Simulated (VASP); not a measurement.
Here is a VASP 6.6.1 calculation.

The input INCAR:

```
SYSTEM = CdIn2O4
PREC = Accurate ; ENCUT = 520
EDIFF = 1E-6 ; ISMEAR = -1
SIGMA = 0.05 ; LREAL = .FALSE.
LASPH = .TRUE. ; NELM = 100
ALGO = Fast ; ISIF = 2
LWAVE = .FALSE. ; LCHARG = .FALSE.
GGA = PE ; NBANDS = 75
```

KPOINTS

```
regular mesh
0
G
  3 3 3
  0 0 0
```

File POSCAR:

```
CdIn2O4
1.0
   -0.1237760000      4.3165870000      4.7579540000
    4.6204260000     -0.1436520000      4.7778310000
    4.4762320000      4.1922690000      0.0005420000
In O Cd
4 8 2
Direct
    0.6265867745      0.6296156545      0.6120996107
    0.1376184995      0.6090172691      0.6216278877
    0.6035734175      0.6574969727      0.1125928674
    0.6283213324      0.1265303711      0.6241208867
    0.8578258565      0.8627299543      0.8802851017
    0.8489075340      0.3601879702      0.3943789144
    0.8852673337      0.8356733170      0.3964370319
    0.3689972247      0.8330732526      0.4039986498
    0.4037175696      0.8976115441      0.8286225624
    0.3949246438      0.3793107744      0.3799532349
    0.8612741963      0.4233940029      0.8487092303
    0.3836981650      0.3789954486      0.8368599303
    0.0044873872      0.9936735881      1.0050645607
    0.2531401563      0.2508495733      0.2507624237
```

Potentials or basis: VASP PAW PBE potentials, release 64 (In_d, O, Cd).

Run with:

```bash
$ cat potpaw_PBE.64/In_d/POTCAR potpaw_PBE.64/O/POTCAR potpaw_PBE.64/Cd/POTCAR > POTCAR
$ mpirun -np 1 vasp_std > vasp.out
```

**Question.** Predict the band gap on the k mesh.

**Answer.** 0.89 eV, indirect (least direct gap 0.91 eV).

**Question.** Estimate the largest force.

**Answer.** 2.054 eV/Å.

**Question.** What does it give for the pressure?

**Answer.** 11.9 GPa.

Forces on the atoms (eV/Å):
```
In  -0.388  0.831  0.009
In   1.002 -1.200 -1.021
In  -1.189  1.597 -0.507
In  -0.938  0.389  0.687
O   -1.060 -0.387 -0.976
O    0.624 -0.912  0.041
O    1.588 -0.067 -0.989
O   -0.357 -1.251  0.382
O   -0.393  0.196 -0.194
O    0.373 -0.544  1.396
O    0.561  1.148 -0.288
O    0.150  1.458  0.769
Cd   0.274 -0.873  1.712
Cd  -0.247 -0.383 -1.020
```

Caveat: spin-orbit coupling is left out, which moves the levels of the heavy elements; an odd mesh through Γ misses points on the zone boundary, where band edges often lie; forces of over 1 eV/Å show positions far from the minimum, so gaps and moduli don't describe the material at rest.

Timing: the PBE single point behind this (14 atoms in its input) took 2.7 min on one MPI rank of Intel Xeon 6975P-C (Granite Rapids). The host was shared with other jobs.
